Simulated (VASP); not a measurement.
# TePt (P6_3mc) in VASP: single point with PBE

Aim: the single point of TePt with PBE.

Everything below comes from runs of VASP 6.6.1. Logs are shortened: lines on timing, memory, paths and dates and some standing lists are left out, and cuts for length are marked.

## Step 1: Starting point

Symmetry: P6_3mc, No. 186, hexagonal system. Conventional cell: a = 4.117 Å, b = 4.117 Å, c = 7.418 Å, α = 90.00°, β = 90.00°, γ = 120.00°. Around Pt (site symmetry 3m) lie 4 Te at 2.61 to 2.63 Å. Around Te (site symmetry 3m) lie 4 Pt at 2.61 to 2.63 Å.

Measurements of this composition are mostly on another form, of space group No. 166.

## Step 2: Single point, PBE

INCAR reads:

```
SYSTEM = TePt
PREC = Accurate
ENCUT = 520
EDIFF = 1E-6
ISMEAR = -1
SIGMA = 0.03
LREAL = .FALSE.
LASPH = .TRUE.
NELM = 100
ALGO = Normal
ISIF = 2
LWAVE = .FALSE.
LCHARG = .FALSE.
GGA = PE
NBANDS = 24
```

KPOINTS reads:

```
regular mesh
0
G
  9 9 5
  0 0 0
```

POSCAR reads:

```
TePt
1.0
    4.1169168713      0.0000000000      0.0000000000
   -2.0584584356      3.5653545958      0.0000000000
    0.0000000000      0.0000000000      7.4180090365
Pt Te
2 2
Direct
    0.3333333333      0.6666666667      0.0106579672
    0.6666666667      0.3333333333      0.5106579672
    0.3333333333      0.6666666667      0.3653420328
    0.6666666667      0.3333333333      0.8653420328
```

Potentials or basis: VASP PAW PBE potentials, release 64 (Pt, Te).

The run is started by

```
> cat potpaw_PBE.64/Pt/POTCAR potpaw_PBE.64/Te/POTCAR > POTCAR
> mpirun -np 1 vasp_std > vasp.out
```

OUTCAR:

```text
SYSTEM = TePt
   PREC = Accurate
   ENCUT = 520
   EDIFF = 1E-6
   ISMEAR = -1
   LREAL = .FALSE.
   LASPH = .TRUE.
   NELM = 100
   ISIF = 2
   GGA = PE

 ion  position               nearest neighbor table
   1  0.333  0.667  0.011-   4 2.61   4 2.61   4 2.61   3 2.63
   2  0.667  0.333  0.511-   3 2.61   3 2.61   3 2.61   4 2.63
   3  0.333  0.667  0.365-   2 2.61   2 2.61   2 2.61   1 2.63
   4  0.667  0.333  0.865-   1 2.61   1 2.61   1 2.61   2 2.63

  LATTYP: Found a hexagonal cell.
 ALAT       =     4.1169168713
 C/A-ratio  =     1.8018360021

  Lattice vectors:

 A1 = (   4.1169168713,   0.0000000000,   0.0000000000)
 A2 = (  -2.0584584356,   3.5653545958,   0.0000000000)
 A3 = (   0.0000000000,   0.0000000000,   7.4180090365)

Analysis of symmetry for initial positions (statically):
=====================================================================
 Subroutine PRICEL returns:
 Original cell was already a primitive cell.

 Routine SETGRP: Setting up the symmetry group for a
 hexagonal supercell.

 Subroutine GETGRP returns: Found 12 space group operations
 (whereof  6 operations were pure point group operations)
 out of a pool of 24 trial point group operations.

The static configuration has the point symmetry C_3v.
 The point group associated with its full space group is C_6v.

Analysis of symmetry for dynamics (positions and initial velocities):
=====================================================================
 Subroutine PRICEL returns:
 Original cell was already a primitive cell.

 Routine SETGRP: Setting up the symmetry group for a
 hexagonal supercell.

 Subroutine GETGRP returns: Found 12 space group operations
 (whereof  6 operations were pure point group operations)
 out of a pool of 24 trial point group operations.

The dynamic configuration has the point symmetry C_3v.
 The point group associated with its full space group is C_6v.

 Subroutine INISYM returns: Found 12 space group operations
 (whereof  6 operations are pure point group operations),
 and found     1 'primitive' translations

----------------------------------------------------------------------------------------

                                     Primitive cell

  volume of cell :     108.8835

  direct lattice vectors                    reciprocal lattice vectors
     4.116916871  0.000000000  0.000000000     0.242900217  0.140238505  0.000000000
    -2.058458436  3.565354596  0.000000000     0.000000000  0.280477011  0.000000000
     0.000000000  0.000000000  7.418009036     0.000000000  0.000000000  0.134807061

  length of vectors
     4.116916871  4.116916871  7.418009036     0.280477011  0.280477011  0.134807061

  position of ions in fractional coordinates (direct lattice)
     0.333333333  0.666666667  0.010657967
     0.666666667  0.333333333  0.510657967
     0.333333333  0.666666667  0.365342033
     0.666666667  0.333333333  0.865342033

  ion indices of the primitive-cell ions
   primitive index   ion index
                 1           1
                 2           2
                 3           3
                 4           4

----------------------------------------------------------------------------------------

 KPOINTS: regular mesh

Automatic generation of k-mesh.
 Grid dimensions read from file:
 generate k-points for:    9    9    5

 Generating k-lattice:

  Cartesian coordinates                     Fractional coordinates (reciprocal lattice)
     0.026988913  0.015582056  0.000000000     0.111111111  0.000000000  0.000000000
     0.000000000  0.031164112  0.000000000     0.000000000  0.111111111  0.000000000
     0.000000000  0.000000000  0.026961412     0.000000000  0.000000000  0.200000000

  Length of vectors
     0.031164112  0.031164112  0.026961412

  Shift w.r.t. Gamma in fractional coordinates (k-lattice)
     0.000000000  0.000000000  0.000000000

 Subroutine IBZKPT returns following result:
 ===========================================

 Found     36 irreducible k-points:

 Following reciprocal coordinates:
            Coordinates               Weight
  0.000000  0.000000  0.000000      1.000000
  0.111111 -0.000000  0.000000      6.000000
  0.222222 -0.000000  0.000000      6.000000
  0.333333 -0.000000  0.000000      6.000000
  0.444444 -0.000000  0.000000      6.000000
  0.111111  0.111111  0.000000      6.000000
[... 16 lines left out ...]
  0.333333  0.222222  0.200000     24.000000
  0.333333  0.333333  0.200000      4.000000
 [... further k-points ...]
   k-points           NKPTS =     36   k-points in BZ     NKDIM =     36   number of bands    NBANDS=     24
   number of dos      NEDOS =    301   number of ions     NIONS =      4
   total plane-waves  NPLWV =  57344
   dimension x,y,z NGX =    32 NGY =   32 NGZ =   56
   dimension x,y,z NGXF=    64 NGYF=   64 NGZF=  112
   ions per type =               2   2
   NGX,Y,Z   is equivalent  to a cutoff of  12.92, 12.92, 12.55 a.u.
   NGXF,Y,Z  is equivalent  to a cutoff of  25.84, 25.84, 25.10 a.u.
 SYSTEM =  TePt
   PREC   = accura    normal or accurate (medium, high low for compatibility)
   ISTART =      0    job   : 0-new  1-cont  2-samecut
   ICHARG =      2    charge: 1-file 2-atom 10-const
   ISPIN  =      1    spin polarized calculation?
   LNONCOLLINEAR =      F non collinear calculations
   LSORBIT =      F    spin-orbit coupling
   LASPH  =      T    aspherical Exc in radial PAW
   ENCUT  =  520.0 eV  38.22 Ry    6.18 a.u.   7.65  7.65 13.79*2*pi/ulx,y,z
   NELM   =    100;   NELMIN=  2; NELMDL= -5     # of ELM steps
   EDIFF  = 0.1E-05   stopping-criterion for ELM
[... 8 lines left out ...]
   TEBEG  =    0.0;   TEEND  =   0.0 temperature during run
   PSTRESS=    0.0 pullay stress
   NELECT =      32.0000    total number of electrons
   NUPDOWN=      -1.0000    fix difference up-down
   EMIN   =  10.00;   EMAX   =-10.00  energy-range for DOS
   EFERMI =   0.00;   METHOD = LEGACY
   ISMEAR =    -1;   SIGMA  =   0.03  broadening in eV -4-tet -1-fermi 0-gaus
   EFERMI_NEDOS =   21; number of points for ismear=-14 and -15
   IALGO  =     38    algorithm
   IMIX   =      4    mixing-type and parameters
     AMIX     =   0.40;   BMIX     =  1.00
     AMIX_MAG =   1.60;   BMIX_MAG =  1.00
  volume/ion in A,a.u.               =      27.22       183.70
  Fermi-wavevector in a.u.,A,eV,Ry     =   1.088439  2.056851 16.118815  1.184699
  Thomas-Fermi vector in A             =   2.224621
   LORBIT       =      0    0 simple, 1 ext, 2 COOP (PROOUT), +10 PAW based schemes
   GGA     = PE    functional components
   LHFCALC =     F    Hartree Fock is set to
   AEXX    =    0.0000 exact exchange contribution
   IVDW    =     0    specifies the selected vdW correction
   LEPSILON=     F    determine dielectric tensor
   LRPA    =     F    only Hartree local field effects (RPA)
 non-spin polarized calculation
  energy-cutoff  :      520.00
  volume of cell :      108.88
 maximum number of plane-waves:      2950
 NGX is ok and might be reduce to    32
   NGX = 15   NGY = 15   NGZ = 27

 number of electron      32.0000002 magnetization

 Free energy of the ion-electron system (eV)
  ---------------------------------------------------
  ext. energy  EPLUGINS =         0.00000000
  ---------------------------------------------------
  free energy    TOTEN  =       -18.86890449 eV

  energy without entropy =      -18.86110690  energy(sigma->0) =      -18.86500569

 E-fermi :   6.2290     XC(G=0):  -9.8237

 val. band max:        6.1678693556   @ k =   0.3333   0.2222   0.4000
 cond. band min:       6.2312908094   @ k =   0.2222  -0.0000   0.2000
 fundamental gap:      0.0634214538
 Fermi energy:         6.2290289863

 k-point     1 :       0.0000    0.0000    0.0000
  band No.  band energies     occupation
      1      -6.6175      2.00000
      2      -5.8572      2.00000
      3       0.4372      2.00000
      4       1.1621      2.00000
      5       1.5141      2.00000
      6       1.5141      2.00000
[... 16 lines left out ...]
     23      12.4231      0.00000
     24      13.4534      0.00000

 k-point     2 :       0.1111   -0.0000    0.0000
  band No.  band energies     occupation
      1      -6.5321      2.00000
      2      -5.8005      2.00000
      3       0.5231      2.00000
      4       1.2100      2.00000
      5       1.3975      2.00000
      6       1.5367      2.00000
[... 16 lines left out ...]
     23      12.5478      0.00000
     24      13.0498      0.00000

 k-point     3 :       0.2222   -0.0000    0.0000
  band No.  band energies     occupation
      1      -6.2981      2.00000
      2      -5.6562      2.00000
      3       0.6943      2.00000
      4       1.1128      2.00000
      5       1.3465      2.00000
      6       1.5801      2.00000
[... 16 lines left out ...]
     23      12.7569      0.00000
     24      13.6585      0.00000

 k-point     4 :       0.3333   -0.0000    0.0000
  band No.  band energies     occupation
      1      -5.9879      2.00000
      2      -5.4986      2.00000
      3       0.6143      2.00000
      4       0.8970      2.00000
      5       1.4330      2.00000
      6       1.6029      2.00000
[... 16 lines left out ...]
     23      12.8161      0.00000
     24      13.8038      0.00000

 k-point     5 :       0.4444   -0.0000    0.0000
  band No.  band energies     occupation
      1      -5.7363      2.00000
      2      -5.4184      2.00000
      3       0.4676      2.00000
      4       0.6611      2.00000
      5       1.5639      2.00000
      6       1.6030      2.00000
[... 16 lines left out ...]
     23      12.7953      0.00000
     24      13.4058      0.00000

 k-point     6 :       0.1111    0.1111    0.0000
  band No.  band energies     occupation
      1      -6.3720      2.00000
      2      -5.6999      2.00000
      3       0.6698      2.00000
      4       1.1648      2.00000
      5       1.3475      2.00000
      6       1.5035      2.00000
[... 16 lines left out ...]
     23      12.6285      0.00000
     24      12.8107      0.00000
[... 379 lines left out ...]
 k-point    21 :       0.4444    0.1111    0.2000
  band No.  band energies     occupation
      1      -5.6342      2.00000
      2      -5.4310      2.00000
      3       0.5016      2.00000
      4       0.6107      2.00000
      5       1.4860      2.00000
      6       1.7542      2.00000
[... 16 lines left out ...]
     23      12.5461      0.00000
     24      14.1636      0.00000

 k-point    22 :       0.2222    0.2222    0.2000
  band No.  band energies     occupation
      1      -5.7955      2.00000
      2      -5.4792      2.00000
      3       0.7651      2.00000
      4       0.7662      2.00000
      5       1.2979      2.00000
      6       1.6513      2.00000
[... 16 lines left out ...]
     23      13.4151      0.00000
     24      13.4897      0.00000

 k-point    23 :       0.3333    0.2222    0.2000
  band No.  band energies     occupation
      1      -5.5879      2.00000
      2      -5.4250      2.00000
      3       0.7413      2.00000
      4       0.7834      2.00000
      5       1.2553      2.00000
      6       1.7300      2.00000
[... 16 lines left out ...]
     23      13.1932      0.00000
     24      14.2175      0.00000

 k-point    24 :       0.3333    0.3333    0.2000
  band No.  band energies     occupation
      1      -5.4613      2.00000
      2      -5.4613      2.00000
      3       0.9232      2.00000
      4       0.9232      2.00000
      5       1.0796      2.00000
      6       1.6042      2.00000
[... 16 lines left out ...]
     23      13.6271      0.00000
     24      13.7348      0.00000

 [... further k-points ...]

------------------------ aborting loop because EDIFF is reached ----------------------------------------

  FORCE on cell =-STRESS in cart. coord.  units (eV):
  Direction    XX          YY          ZZ          XY          YZ          ZX
  --------------------------------------------------------------------------------------
  -------------------------------------------------------------------------------------
  Total       -0.1450875     -0.1450875     -0.1597080     -0.0000000     -0.0000000      0.0000000
  in kB       -2.1349036     -2.1349036     -2.3500393     -0.0000000     -0.0000000      0.0000000
  external PRESSURE =      -2.2066155 kB  Pullay stress =       0.0000000 kB

 VOLUME and BASIS-vectors are now :
 -----------------------------------------------------------------------------
  energy-cutoff  :      520.00
  volume of cell :      108.88
      direct lattice vectors                 reciprocal lattice vectors
     4.116916871  0.000000000  0.000000000     0.242900217  0.140238505  0.000000000
    -2.058458436  3.565354596  0.000000000     0.000000000  0.280477011  0.000000000
     0.000000000  0.000000000  7.418009036     0.000000000  0.000000000  0.134807061

 POSITION                                       TOTAL-FORCE (eV/Angst)
 -----------------------------------------------------------------------------------
     -0.00000      2.37690      0.07906         0.000000     -0.000000     -0.006574
      2.05846      1.18845      3.78807        -0.000000     -0.000000     -0.006574
     -0.00000      2.37690      2.71011         0.000000     -0.000000      0.006574
      2.05846      1.18845      6.41912        -0.000000      0.000000      0.006574
 -----------------------------------------------------------------------------------
    total drift:                               -0.000000      0.000000      0.001545

  FREE ENERGIE OF THE ION-ELECTRON SYSTEM (eV)
  ---------------------------------------------------
  free  energy   TOTEN  =       -18.8689044861 eV

  energy  without entropy=      -18.8611068958  energy(sigma->0) =      -18.86500569
```

Run time: 42 s. Hardware: 1 thread of Intel Xeon 6975P-C (Granite Rapids), shared host; peak memory 0.28 GiB.

Results:

```yaml
Free_energy: -18.8689 eV
Pressure: -0.2 GPa
Largest_force: 0.007 eV/Å
Band_gap_on_the_k_mesh: none (metal or under the smearing width)
```

Forces on the atoms (eV/Å):
```
Pt   0.000  0.000 -0.007
Pt   0.000  0.000 -0.007
Te   0.000  0.000  0.007
Te   0.000  0.000  0.007
```

Spin-orbit coupling is left out, which matters for the levels of Pt, Te.
